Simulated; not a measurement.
All numbers below come from DFT PBE, scalar-relativistic, plane waves, PAW. Settings: cutoff 420 eV, Γ-centred meshes spaced at most about 0.3 Å⁻¹, and about 0.25 Å⁻¹ or finer for metals (2π included), Gaussian smearing. No spin polarisation.

Temperature and zero-point effects are left out.

Compare these two cells of Ti₄HBr, each relaxed at this level.

1.

```
Ti H Br
1.0
     3.71701    0.00000    0.00000
     0.00000    3.71701    0.00000
     0.00000    0.00000    7.21192
Ti H Br
4 1 1
Direct
  0.50000 0.00000 0.68297
  0.00000 0.50000 0.31703
  0.50000 0.00000 0.31703
  0.00000 0.50000 0.68297
  0.50000 0.50000 0.50000
  0.00000 0.00000 0.00000
```

2.

```
Ti H Br
1.0
     4.81780    0.00000    0.00000
     0.00000    4.81780    0.00000
     0.00000    0.00000    4.81780
Ti H Br
4 1 1
Direct
  0.20919 0.20919 0.20919
  0.20919 0.79082 0.79082
  0.79082 0.79082 0.20919
  0.79082 0.20919 0.79082
  0.00000 0.00000 0.00000
  0.50000 0.50000 0.50000
```

Task: Which would you expect to be lower, and how large is the difference?

Result: They are level within the accuracy (4 meV/atom apart, with cell 2 the lower in these runs). Cell 1 has space group P4/mmm (No. 123), 16.6 Å³/atom and no gap on its mesh; cell 2 has space group P-43m (No. 215), 18.6 Å³/atom and no gap. Counting Br or H atoms around Ti (for each partner element, those within 1.25 times its shortest distance or 1.15 times the sum of covalent radii, where it is the nearest in units of that sum or under 1.3; a plus sign parts groups by distance over the sum of covalent radii), cell 1 has Ti 2+2 and cell 2 has Ti 2. Even the lower one lies +0.37 eV/atom against the reference forms of the elements (uncorrected), so neither is stable at this level. In cell 1, Ti is surrounded by 2 H at 2.28 Å, 5 Ti at 2.63–2.64 Å and 2 Br at 2.95 Å; around H lie 8 Ti at 2.28 Å; Br is surrounded by 8 Ti at 2.95 Å. In cell 2, Ti has 1 H at 1.75 Å, 1 Br at 2.43 Å, 3 Ti at 2.85 Å and 6 Ti at 3.45 Å; around H lie 4 Ti at 1.75 Å; Br has 4 Ti at 2.43 Å. Both come from invented guesses. Shaken at random and relaxed again, cell 2 falls into a cell with space group P2_1 (No. 4), 0.49 eV/atom lower and the lowest form computed, so it is a saddle point or a shallow minimum.

For metals, differences of a few meV/atom aren't resolved. With hydrogen, zero-point motion can shift such differences by 10 meV/atom or more. Cells without such a test can be saddle points. Some types were kept out of the candidates beforehand, so the set may lack a known form.
